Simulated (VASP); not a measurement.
# SiGe (P4_322) in VASP: relaxation of cell and atoms with PBE

Aim: the relaxation of cell and atoms of SiGe with PBE.

Everything below comes from runs of VASP 6.6.1. Logs are shortened: lines on timing, memory, paths and dates and some standing lists are left out, and cuts for length are marked.

**1. The crystal as given**

The structure is tetragonal, space group P4_322 (No. 95). Conventional cell: a = 5.565 Å, b = 5.565 Å, c = 5.565 Å, α = 90.00°, β = 90.00°, γ = 90.00°. Around Si (site symmetry 2) lie 2 Ge at 2.41 Å and 2 Si at 2.41 Å. Around Ge (site symmetry 2) lie 2 Si at 2.41 Å and 2 Ge at 2.41 Å.

The cell comes from a database or a generator and needn't be the stable form of this composition.

**2. Relaxation of cell and atoms, PBE**

File INCAR:

```
SYSTEM = SiGe
  ALGO = Normal
  EDIFF = 1E-6
  EDIFFG = -0.01
  ENCUT = 400
  GGA = PE
  IBRION = 2
  ISIF = 3
  ISMEAR = 0
  LASPH = .TRUE.
  LCHARG = .FALSE.
  LREAL = .FALSE.
  LWAVE = .FALSE.
  NELM = 100
  NSW = 60
  PREC = Accurate
  SIGMA = 0.01
```

File KPOINTS:

```
k-points
0
G
  6 6 6
  0 0 0
```

File POSCAR:

```
SiGe
1.0
    0.0000000000      5.5650000000      5.5650000000
    5.5650000000      0.0000000000      5.5650000000
    5.5650000000      5.5650000000      0.0000000000
Si Ge
8 8
Direct
    0.0000000000      0.0000000000      0.0000000000
    0.0000000000      0.5000000000      0.5000000000
    0.1250000000      0.6250000000      0.1250000000
    0.1250000000      0.6250000000      0.6250000000
    0.5000000000      0.0000000000      0.0000000000
    0.5000000000      0.5000000000      0.5000000000
    0.6250000000      0.1250000000      0.1250000000
    0.6250000000      0.1250000000      0.6250000000
    0.0000000000      0.0000000000      0.5000000000
    0.0000000000      0.5000000000      0.0000000000
    0.1250000000      0.1250000000      0.1250000000
    0.1250000000      0.1250000000      0.6250000000
    0.5000000000      0.0000000000      0.5000000000
    0.5000000000      0.5000000000      0.0000000000
    0.6250000000      0.6250000000      0.1250000000
    0.6250000000      0.6250000000      0.6250000000
```

Potentials or basis: VASP PAW PBE potentials, release 64 (Si, Ge_d).

Command:

```console
cat potpaw_PBE.64/Si/POTCAR potpaw_PBE.64/Ge_d/POTCAR > POTCAR
mpirun -np 1 vasp_std > vasp.out
```

OUTCAR:

```text
SYSTEM = SiGe
   EDIFF = 1E-6
   EDIFFG = -0.01
   ENCUT = 400
   GGA = PE
   IBRION = 2
   ISIF = 3
   ISMEAR = 0
   LASPH = .TRUE.
   LREAL = .FALSE.
   NELM = 100
   NSW = 60
   PREC = Accurate

 ion  position               nearest neighbor table
   1  0.000  0.000  0.000-   3 2.41   7 2.41  11 2.41  12 2.41
   2  0.000  0.500  0.500-   3 2.41   4 2.41  12 2.41  16 2.41
   3  0.125  0.625  0.125-   1 2.41   2 2.41  10 2.41  14 2.41
   4  0.125  0.625  0.625-   2 2.41   6 2.41   9 2.41  10 2.41
   5  0.500  0.000  0.000-   7 2.41   8 2.41  11 2.41  15 2.41
   6  0.500  0.500  0.500-   4 2.41   8 2.41  15 2.41  16 2.41
[... 8 lines left out ...]
  15  0.625  0.625  0.125-   5 2.41   6 2.41  10 2.41  14 2.41
  16  0.625  0.625  0.625-   2 2.41   6 2.41  13 2.41  14 2.41

  LATTYP: Found a face centered cubic cell.
 ALAT       =    11.1300000000

  Lattice vectors:

 A1 = (   0.0000000000,   5.5650000000,   5.5650000000)
 A2 = (   5.5650000000,   0.0000000000,   5.5650000000)
 A3 = (   5.5650000000,   5.5650000000,   0.0000000000)

Analysis of symmetry for initial positions (statically):
=====================================================================
 Subroutine PRICEL returns following result:

  LATTYP: Found a simple cubic cell.
 ALAT       =     5.5650000000

  Lattice vectors:

 A1 = (  -5.5650000000,   0.0000000000,   0.0000000000)
 A2 = (   0.0000000000,   0.0000000000,   5.5650000000)
 A3 = (   0.0000000000,   5.5650000000,   0.0000000000)

   2 primitive cells build up your supercell.

 Routine SETGRP: Setting up the symmetry group for a
 face centered cubic supercell.

 Subroutine GETGRP returns: Found  8 space group operations
 (whereof  2 operations were pure point group operations)
 out of a pool of 48 trial point group operations.

The static configuration has the point symmetry C_2 .
 The point group associated with its full space group is D_4 .

Analysis of symmetry for dynamics (positions and initial velocities):
=====================================================================
 Subroutine PRICEL returns following result:

  LATTYP: Found a simple cubic cell.
 ALAT       =     5.5650000000

  Lattice vectors:

 A1 = (  -5.5650000000,   0.0000000000,   0.0000000000)
 A2 = (   0.0000000000,   0.0000000000,   5.5650000000)
 A3 = (   0.0000000000,   5.5650000000,   0.0000000000)

   2 primitive cells build up your supercell.

 Routine SETGRP: Setting up the symmetry group for a
 face centered cubic supercell.

 Subroutine GETGRP returns: Found  8 space group operations
 (whereof  2 operations were pure point group operations)
 out of a pool of 48 trial point group operations.

The dynamic configuration has the point symmetry C_2 .
 The point group associated with its full space group is D_4 .

 Subroutine INISYM returns: Found  8 space group operations
 (whereof  2 operations are pure point group operations),
 and found     2 'primitive' translations

----------------------------------------------------------------------------------------

                                     Primitive cell

  volume of cell :     172.3437

  direct lattice vectors                    reciprocal lattice vectors
    -5.565000000  0.000000000  0.000000000    -0.179694519  0.000000000  0.000000000
     0.000000000  0.000000000  5.565000000     0.000000000  0.000000000  0.179694519
     0.000000000  5.565000000  0.000000000     0.000000000  0.179694519  0.000000000

  length of vectors
     5.565000000  5.565000000  5.565000000     0.179694519  0.179694519  0.179694519

  position of ions in fractional coordinates (direct lattice)
     0.000000000  0.000000000  0.000000000
     0.000000000  0.500000000  0.500000000
     0.250000000  0.750000000  0.250000000
     0.750000000  0.750000000  0.750000000
     0.500000000  0.000000000  0.500000000
     0.500000000  0.500000000  0.000000000
     0.750000000  0.250000000  0.250000000
     0.250000000  0.250000000  0.750000000

  ion indices of the primitive-cell ions
   primitive index   ion index
                 1           1
                 2           5
                 3           3
                 4           7
                 5           9
                 6          10
                 7          11
                 8          12

----------------------------------------------------------------------------------------

 KPOINTS: k-points

Automatic generation of k-mesh.
 Grid dimensions read from file:
 generate k-points for:    6    6    6

 Generating k-lattice:

  Cartesian coordinates                     Fractional coordinates (reciprocal lattice)
    -0.014974543  0.014974543  0.014974543     0.166666667  0.000000000  0.000000000
     0.014974543 -0.014974543  0.014974543     0.000000000  0.166666667  0.000000000
     0.014974543  0.014974543 -0.014974543     0.000000000  0.000000000  0.166666667

  Length of vectors
     0.025936670  0.025936670  0.025936670

  Shift w.r.t. Gamma in fractional coordinates (k-lattice)
     0.000000000  0.000000000  0.000000000

 Subroutine IBZKPT returns following result:
 ===========================================

 Found     30 irreducible k-points:

 Following reciprocal coordinates:
            Coordinates               Weight
  0.000000  0.000000  0.000000      1.000000
  0.166667  0.000000  0.000000      8.000000
  0.333333  0.000000  0.000000      8.000000
  0.500000  0.000000  0.000000      4.000000
  0.166667  0.166667  0.000000      4.000000
  0.166667  0.000000  0.166667      2.000000
[... 16 lines left out ...]
  0.500000  0.333333  0.166667      8.000000
  0.166667  0.500000  0.333333      8.000000
 [... further k-points ...]
   k-points           NKPTS =     30   k-points in BZ     NKDIM =     30   number of bands    NBANDS=     86
   number of dos      NEDOS =    301   number of ions     NIONS =     16
   total plane-waves  NPLWV = 157464
   dimension x,y,z NGX =    54 NGY =   54 NGZ =   54
   dimension x,y,z NGXF=   108 NGYF=  108 NGZF=  108
   ions per type =               8   8
   NGX,Y,Z   is equivalent  to a cutoff of  11.41, 11.41, 11.41 a.u.
   NGXF,Y,Z  is equivalent  to a cutoff of  22.81, 22.81, 22.81 a.u.
 SYSTEM =  SiGe
   PREC   = accura    normal or accurate (medium, high low for compatibility)
   ISTART =      0    job   : 0-new  1-cont  2-samecut
   ICHARG =      2    charge: 1-file 2-atom 10-const
   ISPIN  =      1    spin polarized calculation?
   LNONCOLLINEAR =      F non collinear calculations
   LSORBIT =      F    spin-orbit coupling
   LASPH  =      T    aspherical Exc in radial PAW
   ENCUT  =  400.0 eV  29.40 Ry    5.42 a.u.  12.83 12.83 12.83*2*pi/ulx,y,z
   NELM   =    100;   NELMIN=  2; NELMDL= -5     # of ELM steps
   EDIFF  = 0.1E-05   stopping-criterion for ELM
   LREAL  =      F    real-space projection
   EDIFFG = -.1E-01   stopping-criterion for IOM
   NSW    =     60    number of steps for IOM
   IBRION =      2    ionic relax: 0-MD 1-quasi-New 2-CG
   NFREE  =      1    steps in history (QN), initial steepest desc. (CG)
   ISIF   =      3    stress and relaxation
   ISYM   =      2    0-nonsym 1-usesym 2-fastsym
   POTIM  = 0.5000    time-step for ionic-motion
   TEBEG  =    0.0;   TEEND  =   0.0 temperature during run
   PSTRESS=    0.0 pullay stress
   NELECT =     144.0000    total number of electrons
   NUPDOWN=      -1.0000    fix difference up-down
   EMIN   =  10.00;   EMAX   =-10.00  energy-range for DOS
   EFERMI =   0.00;   METHOD = LEGACY
   ISMEAR =     0;   SIGMA  =   0.01  broadening in eV -4-tet -1-fermi 0-gaus
   EFERMI_NEDOS =   21; number of points for ismear=-14 and -15
   IALGO  =     38    algorithm
   IMIX   =      4    mixing-type and parameters
     AMIX     =   0.40;   BMIX     =  1.00
     AMIX_MAG =   1.60;   BMIX_MAG =  1.00
  volume/ion in A,a.u.               =      21.54       145.38
  Fermi-wavevector in a.u.,A,eV,Ry     =   1.223828  2.312700 20.378204  1.497756
  Thomas-Fermi vector in A             =   2.358925
   LORBIT       =      0    0 simple, 1 ext, 2 COOP (PROOUT), +10 PAW based schemes
   GGA     = PE    functional components
   LHFCALC =     F    Hartree Fock is set to
   AEXX    =    0.0000 exact exchange contribution
   IVDW    =     0    specifies the selected vdW correction
   LEPSILON=     F    determine dielectric tensor
   LRPA    =     F    only Hartree local field effects (RPA)
 conjugate gradient relaxation of ions
 non-spin polarized calculation
 Gauss-broadening in eV      SIGMA  =   0.01
  energy-cutoff  :      400.00
  volume of cell :      344.69
 maximum number of plane-waves:      6314
 NGX is ok and might be reduce to    54
   NGX = 25   NGY = 25   NGZ = 25

--------------------------------------- Ionic step        1  -------------------------------------------

 number of electron     144.0000089 magnetization

 Free energy of the ion-electron system (eV)
  ---------------------------------------------------
  ext. energy  EPLUGINS =         0.00000000
  ---------------------------------------------------
  free energy    TOTEN  =       -79.07991167 eV

  energy without entropy =      -79.07991167  energy(sigma->0) =      -79.07991167

------------------------ aborting loop because EDIFF is reached ----------------------------------------

  FORCE on cell =-STRESS in cart. coord.  units (eV):
  Direction    XX          YY          ZZ          XY          YZ          ZX
  --------------------------------------------------------------------------------------
  -------------------------------------------------------------------------------------
  Total        2.9149032      2.9319277      2.9149032      0.0000000      0.0000000      0.0000000
  in kB       13.5490618     13.6281948     13.5490618      0.0000000      0.0000000      0.0000000
  external PRESSURE =      13.5754395 kB  Pullay stress =       0.0000000 kB
[... 185 lines left out ...]
  energy  without entropy=      -79.2506318838  energy(sigma->0) =      -79.25063188

--------------------------------------- Ionic step        5  -------------------------------------------

 number of electron     144.0000029 magnetization

 Free energy of the ion-electron system (eV)
  ---------------------------------------------------
  ext. energy  EPLUGINS =         0.00000000
  ---------------------------------------------------
  free energy    TOTEN  =       -79.25096236 eV

  energy without entropy =      -79.25096236  energy(sigma->0) =      -79.25096236

 E-fermi :   5.2545     XC(G=0):  -9.5743

 val. band max:        5.1407986636   @ k =   0.0000   0.0000   0.0000
 cond. band min:       5.5661903272   @ k =   0.0000   0.0000   0.0000
 fundamental gap:      0.4253916636
 Fermi energy:         5.2545403448

 k-point     1 :       0.0000    0.0000    0.0000
  band No.  band energies     occupation
      1     -19.3897      2.00000
      2     -19.3762      2.00000
      3     -19.3762      2.00000
      4     -19.3431      2.00000
      5     -19.3431      2.00000
      6     -19.3394      2.00000
[... 2077 lines left out ...]
     83       8.2114      0.00000
     84       8.4409      0.00000

 [... further k-points ...]

 [bands above 84 left out]

------------------------ aborting loop because EDIFF is reached ----------------------------------------

  FORCE on cell =-STRESS in cart. coord.  units (eV):
  Direction    XX          YY          ZZ          XY          YZ          ZX
  --------------------------------------------------------------------------------------
  -------------------------------------------------------------------------------------
  Total        0.0601853      0.0566172      0.0601853      0.0000000      0.0000000      0.0000000
  in kB        0.2752186      0.2589019      0.2752186      0.0000000      0.0000000      0.0000000
  external PRESSURE =       0.2697797 kB  Pullay stress =       0.0000000 kB
[... 31 lines left out ...]
  FREE ENERGIE OF THE ION-ELECTRON SYSTEM (eV)
  ---------------------------------------------------
  free  energy   TOTEN  =       -79.2509623600 eV

  energy  without entropy=      -79.2509623600  energy(sigma->0) =      -79.25096236

 reached required accuracy - stopping structural energy minimisation
```

Run time: 70 min. Hardware: 1 thread of Intel Xeon Platinum 8375C at 2.90GHz (Ice Lake), shared host; peak memory 0.68 GiB.

What came out:

- Free energy: -79.2510 eV
- Relaxed volume: 21.90 Å³/atom
- Relaxed cell: a = 7.913 Å, b = 7.913 Å, c = 7.913 Å, α = 60.00°, β = 60.00°, γ = 60.00°
- Space group after relaxing (to 0.05 Å): P4_322 (No. 95)
- Energy gained by relaxing: 10.7 meV/atom
- Ionic steps: 5
- Pressure after relaxing: 0.0 GPa
- Largest force after relaxing: 0.004 eV/Å
- Band gap on the k mesh: 0.43 eV

Forces on the atoms (eV/Å):
```
Si   0.000  0.000 -0.004
Si   0.000  0.000  0.004
Si   0.004  0.000  0.000
Si  -0.004  0.000  0.000
Si   0.000  0.000  0.004
Si   0.000  0.000 -0.004
Si  -0.004  0.000  0.000
Si   0.004  0.000  0.000
Ge   0.000  0.000  0.001
Ge   0.000  0.000 -0.001
Ge   0.001  0.000  0.000
Ge  -0.001  0.000  0.000
Ge   0.000  0.000 -0.001
Ge   0.000  0.000  0.001
Ge  -0.001  0.000  0.000
Ge   0.001  0.000  0.000
```

The path:
| step | energy change (eV) | largest force (eV/Å) | pressure (GPa) | volume (Å³) |
| --- | --- | --- | --- | --- |
| 1 | 0.0000 | 0.5672 | 1.36 | 344.69 |
| 2 | -0.1544 | 0.1409 | -0.71 | 353.87 |
| 3 | -0.1547 | 0.1261 | -0.78 | 354.26 |
| 4 | -0.1707 | 0.0152 | 0.12 | 349.84 |
| 5 | -0.1711 | 0.0039 | 0.03 | 350.37 |

Final structure:
```
Si Ge
1.0
     0.00000    5.59491    5.59565
     5.59565    0.00000    5.59565
     5.59565    5.59491    0.00000
Si Ge
8 8
Direct
  0.99698 0.99698 0.00302
  0.00302 0.50302 0.49698
  0.12198 0.62802 0.12802
  0.12802 0.62198 0.62198
  0.50302 0.00302 0.99698
  0.49698 0.49698 0.50302
  0.62802 0.12198 0.12198
  0.62198 0.12802 0.62802
  0.99682 0.99682 0.50318
  0.00318 0.50318 0.99682
  0.12818 0.12182 0.12182
  0.12182 0.12818 0.62818
  0.50318 0.00318 0.49682
  0.49682 0.49682 0.00318
  0.62182 0.62818 0.12818
  0.62818 0.62182 0.62182
```

A k mesh can miss the band edges. PBE gaps usually lie below the measured ones, often by a third to a half.
